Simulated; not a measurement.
# What strain does to GaAs (wurtzite)

GaAs (wurtzite), relaxed with r2SCAN in a PAW code. It is hexagonal, P6_3mc (No. 186); conventional cell a = 3.994 Å, c = 6.585 Å, 22.75 Å³ an atom. Ga is surrounded by 4 As at 2.45–2.46 Å; As is surrounded by 4 Ga at 2.45–2.46 Å.

The axes x, y and z are those of this cell:
```
CELL_PARAMETERS angstrom
3.99439 0.00000 0.00000
-1.99720 3.45925 0.00000
0.00000 0.00000 6.58457
ATOMIC_POSITIONS crystal
Ga 0.33333 0.66667 0.00059
Ga 0.66667 0.33333 0.50059
As 0.33333 0.66667 0.37441
As 0.66667 0.33333 0.87441
```

Unstrained: PBE gives a direct gap of 0.467 eV at Γ. r2SCAN gives a direct gap of 0.967 eV at Γ. With HSE06 the gap is 1.354 eV and direct, at Γ. Meshes: PBE 12×12×4, r2SCAN 12×12×4, HSE06 6×6×4. Strains are changes of length per length, and xy shears are angles. After each strain the atoms were relaxed again with r2SCAN within the symmetry that the strain leaves, so tilts or polar shifts that break it weren't tested; points keep the names that they have in the unstrained zone. All values are calculated for a non-magnetic cell, which may be hypothetical.

Changes of the least gap in eV (an overlap counts as a negative gap):

| strain | volume change (%) | space group | PBE | r2SCAN | HSE06 | energy rise, r2SCAN (meV/atom) |
| --- | --- | --- | --- | --- | --- | --- |
| uniaxial +2.5 % along x | +2.5 | Cmc2_1 | -0.215 | -0.230 | -0.241 | 6.0 |
| isotropic +2.5 % on every length | +7.7 | P6_3mc | -0.467 | -0.577 | -0.614 | 26.3 |
| xy shear, engineering strain (angle) -2.5 % | 0.0 | P2_1 | -0.083 | -0.088 | -0.088 | 2.1 |
| uniaxial -0.5 % along z | -0.5 | P6_3mc | +0.056 | +0.062 | +0.044 | 0.3 |

Uniaxial +2.5 % along x, other directions held. HSE06: the gap goes from 1.354 to 1.113 eV (-0.241 eV); with r2SCAN the top three valence levels at Γ, grouped 2+1 from the top over 191 meV, become 1+1+1 over 166 meV. Stress change with r2SCAN, compression positive: xx -3.27, yy -1.04, zz -0.66 GPa.

Isotropic +2.5 % on every length. PBE: gap 0.47 before, 0 after (eV); it has closed. HSE06: the gap goes from 1.354 to 0.740 eV (-0.614 eV); with r2SCAN the top three valence levels at Γ, grouped 2+1 from the top over 191 meV, become 2+1 over 161 meV. Stress change with r2SCAN, compression positive: xx -4.46, yy -4.46, zz -4.58 GPa. For HSE06, dE_g/d ln V = -8.3 eV over this step.

Xy shear, engineering strain (angle) -2.5 %. HSE06: the gap goes from 1.354 to 1.266 eV (-0.088 eV); with r2SCAN the top three valence levels at Γ, grouped 2+1 from the top over 191 meV, become 1+1+1 over 271 meV. Stress change with r2SCAN, compression positive: xx 0.00, yy +0.06, zz -0.02, xy +1.20 GPa.

Uniaxial -0.5 % along z, other directions held. HSE06: the gap goes from 1.354 to 1.398 eV (+0.044 eV); with r2SCAN the top three valence levels at Γ, grouped 2+1 from the top over 191 meV, become 2+1 over 154 meV. Stress change with r2SCAN, compression positive: xx +0.15, yy +0.15, zz +0.83 GPa.

The runs are scalar-relativistic, without spin-orbit coupling.

The meshes of the hybrids are coarse, so their gaps aren't converged to the digits shown.

The splittings at Γ are without spin-orbit coupling, which regroups them where it is of like size or larger.

Wall times with 4 atoms in the input: PBE single point (5 runs), 4.7 to 19 s each; r2SCAN single point (5 runs), 12 to 47 s each; HSE06 single point (5 runs), 1.7 to 2.9 min each. They ran on 4 threads of Arm Neoverse V1. Launch command: `dft run input.yaml --threads 4 --pin off --max-ram 4608MiB --backend cpu --events-out ev --progress --plain --runs-dir out`. The times give a sense of scale, and aren't a controlled comparison. The hosts were shared, and the program was a development build.
